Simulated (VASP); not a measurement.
Input of a VASP 6.6.1 run:

The input INCAR:

```
SYSTEM = LuH3
ALGO = Normal
EDIFF = 1E-6
ENCUT = 520
GGA = PS
ISIF = 2
ISMEAR = 0
LASPH = .TRUE.
LCHARG = .FALSE.
LREAL = .FALSE.
LWAVE = .FALSE.
NBANDS = 22
NELM = 100
PREC = Accurate
SIGMA = 0.05
```

File KPOINTS:

```
k-points
0
G
  10 10 10
  0 0 0
```

POSCAR

```
LuH3
1.0
    0.0000000000      2.4689880701      2.4689880701
    2.4689880701      0.0000000000      2.4689880701
    2.4689880701      2.4689880701      0.0000000000
Lu H
1 3
Direct
    0.0000000000      0.0000000000      0.0000000000
    0.5000000000      0.5000000000      0.5000000000
    0.2500000000      0.2500000000      0.2500000000
    0.7500000000      0.7500000000      0.7500000000
```

Potentials or basis: VASP PAW PBE potentials, release 64 (Lu, H).

Launch:

```console
$ cat potpaw_PBE.64/Lu/POTCAR potpaw_PBE.64/H/POTCAR > POTCAR
$ mpirun -np 1 vasp_std > vasp.out
```

Task: Estimate the pressure.

Result: 0.2 GPa.

Task: Estimate the band gap on the k mesh.

Result: None (metal or under the smearing width).

Caveat: the PAW data sets were made with another functional, which shifts forces and pressure a little. Spin-orbit coupling is left out, which matters for the levels of Lu.

Cost: the PBEsol single point behind this (4 atoms in its input) took 15 s (wall time) on one MPI rank of Intel Xeon 6975P-C (Granite Rapids). The host was shared with other jobs, which can slow a run.
